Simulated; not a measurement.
A trial form of Ta5Cu

Level of theory: DFT PBE, scalar-relativistic, plane waves, PAW. Cutoff 420 eV, Gaussian smearing, Γ-centred meshes. Cell and atoms relax first on a coarse mesh, the cell is then made exact in the group found at 0.06 to 0.08 Å, and last on a converged mesh; the steps can't lower the symmetry of their start. No spin polarisation.

This trial cell of Ta5Cu was written down by chemical analogy (P4/nmm, No. 129). Its size is a guess.

```
Ta Cu
1.0
     3.17000    0.00000    0.00000
     0.00000    3.17000    0.00000
     0.00000    0.00000   19.02000
Ta Cu
10 2
Direct
  0.00000 0.50000 0.12500
  0.50000 0.00000 0.20833
  0.50000 0.00000 0.87500
  0.00000 0.50000 0.79167
  0.50000 0.00000 0.70833
  0.00000 0.50000 0.62500
  0.50000 0.00000 0.54167
  0.50000 0.00000 0.37500
  0.00000 0.50000 0.45833
  0.00000 0.50000 0.29167
  0.50000 0.00000 0.04167
  0.00000 0.50000 0.95833
```

The zero of energy is the elements' standard structures at the same level; no fitted shifts are applied.

Question: Which structure results?

Answer: The symmetry stays P4/nmm (No. 129). The volume per atom grows by 8.7 %, from 15.9 to 17.3 Å³. The shortest distance goes from 2.75 Å (Ta–Cu, Cu–Cu and Ta–Ta) to 2.65 Å (Cu–Cu). Conventional cell: a = 3.301 Å, c = 19.072 Å. Around Ta on its first site lie 5 Cu at 2.70–2.75 Å, 4 Ta at 2.84 Å and 5 Ta at 3.25–3.30 Å; Ta on its second site is surrounded by 8 Ta at 2.84–2.86 Å, 1 Cu at 3.06 Å and 5 Ta at 3.30–3.35 Å; Ta on its third site has 8 Ta at 2.86–2.89 Å and 6 Ta at 3.25–3.38 Å; around Ta on its fourth site lie 8 Ta at 2.87–2.89 Å and 6 Ta at 3.30–3.35 Å; Cu has 4 Cu at 2.65 Å, 5 Ta at 2.70–2.75 Å, 1 Ta at 3.06 Å and 4 Cu at 3.30 Å; 1 more site not described.

```xyz
12
Lattice="3.3011 0.0000 0.0000 0.0000 3.3011 0.0000 0.0000 0.0000 19.0721" Properties=species:S:1:pos:R:3 pbc="T T T"
Ta    0.0000    1.6506    2.0729
Ta    1.6506    0.0000    3.6834
Ta    1.6506    0.0000   16.9992
Ta    0.0000    1.6506   15.3888
Ta    1.6506    0.0000   13.7447
Ta    0.0000    1.6506   12.0379
Ta    1.6506    0.0000   10.3684
Ta    1.6506    0.0000    7.0342
Ta    0.0000    1.6506    8.7038
Ta    0.0000    1.6506    5.3274
Cu    1.6506    0.0000    0.6261
Cu    0.0000    1.6506   18.4461
```

Question: How does it come out in energy, and is it a metal?

Answer:

| Quantity | Value |
| --- | --- |
| Formation energy | +0.01 eV/atom |
| Gap on the 10×10×2 mesh of the 12-atom cell | 0 eV (a metal) |

The formation energy is too near zero to say whether this cell lies below the elements.

The last run used Gaussian smearing of 0.10 eV. The k mesh leaves some 4 meV/atom of noise in the energy of each metallic cell. These runs have no spin–orbit coupling, which can matter for Ta. A later test with randomly moved atoms came back to the same energy, though modes that don't fit the test's cell weren't probed.

Time and hardware: of two of the runs behind this (PBE cell relaxation; inputs of 12 atoms), the shorter took 2.2 min of wall time and the longer 7.6 min, on one thread of Intel Xeon at 2.5 GHz (Skylake/Cascade Lake). Launch command: `dft run input.yaml --threads 1 --pin off --max-ram 2560MiB --backend cpu --events-out ev --progress --plain --runs-dir out`. The hosts were shared, so the times are rough. The program was a development build.
